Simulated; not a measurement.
## What a trial cell of GaTeCl3 relaxes into

Theory: DFT PBE, scalar-relativistic, plane waves, PAW. Cutoff 420 eV, Γ-centred k mesh, Gaussian smearing, no spin polarisation in the final step.

GaTeCl3 was placed on the cubic perovskite structure type (Pm-3m, No. 221), with Ga in place of Sr, Te in place of Ti, Cl in place of O, at a guessed volume.

```
Ga Te Cl
1.0
     4.95273    0.00000    0.00000
     0.00000    4.95273    0.00000
     0.00000    0.00000    4.95273
Ga Te Cl
1 1 3
Cartesian
  0.0000 0.0000 0.0000
  2.4764 2.4764 2.4764
  0.0000 2.4764 2.4764
  2.4764 0.0000 2.4764
  2.4764 2.4764 0.0000
```

Steps on the 4×4×4 mesh (5 atoms). 7 of 7 steps are shown, and the free energy counts from the last. Trial steps that were taken back and renewals of the plane-wave basis can be among the rows.

| step | ΔF (meV/atom) | V (Å³/atom) | P (GPa) |
| --- | --- | --- | --- |
| 1 | 336.3 | 24.30 | 15.45 |
| 2 | 92.4 | 28.10 | 6.21 |
| 3 | 14.0 | 31.39 | 1.81 |
| 4 | 4.0 | 32.97 | 0.31 |
| 5 | 1.1 | 32.97 | 0.50 |
| 6 | 0.0 | 33.60 | 0.05 |
| 7 | 0.0 | 33.60 | 0.05 |

A final relaxation ran on a 8×8×8 mesh. The relaxed crystal, Pm-3m (No. 221):

```cif
data_structure
_symmetry_space_group_name_H-M 'Pm-3m'
_symmetry_Int_Tables_number 221
_cell_length_a 5.5303
_cell_length_b 5.5303
_cell_length_c 5.5303
_cell_angle_alpha 90.000
_cell_angle_beta 90.000
_cell_angle_gamma 90.000
_cell_volume 169.14
loop_
_atom_site_label
_atom_site_type_symbol
_atom_site_symmetry_multiplicity
_atom_site_Wyckoff_symbol
_atom_site_fract_x
_atom_site_fract_y
_atom_site_fract_z
_atom_site_occupancy
Ga1 Ga 1 a 0.00000 0.00000 0.00000 1
Te1 Te 1 b 0.50000 0.50000 0.50000 1
Cl1 Cl 3 c 0.00000 0.50000 0.50000 1
```

```yaml
Volume_per_atom: 33.83 Å³
Density: 2.98 g/cm³
Energy_over_the_elements: -0.34 eV/atom
Gap_on_the_8×8×8_mesh: 0 eV (a metal)
```

Formation energies are uncorrected and refer to the elements' standard structures at the same level (Cl₂ as a molecule).

The final run used a 8×8×8 mesh on its 5-atom cell and 0.10 eV smearing. For metals, differences of a few meV/atom aren't resolved. Spin–orbit coupling is left out.

Symmetry constrained the relaxation, so the result can be a saddle point.

Symmetry holds off the tilts and polar distortions that many cubic perovskites undergo.

Cost: 3 runs of about 1.2 core-minutes in all, on Arm Neoverse V1 (shared hosts).